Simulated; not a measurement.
Trial structure of Si₄Ni₃Pt, not yet relaxed:

```xyz
8
Lattice="3.4294 0.0000 0.0000 0.0000 6.3415 0.0000 0.0000 0.0000 4.9215" Properties=species:S:1:pos:R:3 pbc="T T T"
Si    1.7147    1.5854    0.7761
Si    1.7147    4.7561    0.7761
Si    0.0000    0.0000    4.1454
Si    0.0000    3.1707    4.1454
Ni    1.7147    1.5854    3.2274
Ni    1.7147    4.7561    3.2274
Ni    0.0000    0.0000    1.6941
Pt    0.0000    3.1707    1.6941
```

Computed with DFT PBE, scalar-relativistic, plane waves, PAW. Plane waves to 420 eV, a k mesh through Γ of 6×4×4 on the computed 8-atom cell and Gaussian smearing (0.10 eV); collinear spin from starting moments 0.0 0.0 0.0 0.0 2.0 2.0 2.0 0.0 μB.

The zero of energy is the elements' standard structures at the same level; no fitted shifts are applied.

Q: How far from equilibrium is it?

A: The pressure is -9.8 GPa (the mean over three directions, positive in compression), the largest force is 0.92 eV/Å, and the energy is −0.41 eV/atom against the elements. The shortest distance is 2.45 Å.

Q: Is it a good guess?

A: A good one: relaxing gains under 0.1 eV/atom (the start's value is from the coarse mesh, so the gain is rough) in 14 ionic steps and ends at −0.46 eV/atom on the finer mesh. The symmetry stays Pmm2 (No. 25). The volume per atom shrinks by 6.4 %, from 13.4 to 12.5 Å³. The shortest distance goes from 2.45 Å (Si–Ni and Si–Pt) to 2.35 Å (Si–Ni). Conventional cell: a = 3.360 Å, b = 6.189 Å, c = 4.819 Å. Around Si on a site of symmetry m lie 4 Ni at 2.35–2.47 Å, 2 Pt at 2.52 Å and 5 Si at 2.68–2.89 Å; Ni on a site of symmetry m is surrounded by 6 Si at 2.35–2.48 Å, 2 Ni at 2.73 Å and 2 Pt at 2.82 Å; around Pt lie 6 Si at 2.39–2.52 Å and 4 Ni at 2.82 Å; 3 more sites not described.

The last run used a 12×6×8 mesh (in the run's order of axes) for its 8-atom cell and Gaussian smearing of 0.10 eV. These runs have no spin–orbit coupling, which can matter for Pt. Trial moments died out on the coarse mesh, so the last step has no spin; another magnetic start might hold. The relaxation can't lower the symmetry of the start, and the grade says only how near the guess is to its own end. A later test with randomly moved atoms came back to the same energy, though modes that don't fit the test's cell weren't probed.

Wall times with 8 atoms in the input, where recorded: PBE single point, 29 s; PBE cell relaxation (2 runs), 2.2 to 2.8 min each. They ran on 4 threads of Arm Neoverse V1. Launch command: `dft run input.yaml --threads 4 --pin off --max-ram 8192MiB --backend cpu --events-out ev --progress --plain --runs-dir out`. This isn't a like-for-like benchmark. The hosts were shared, and the program was a development build.
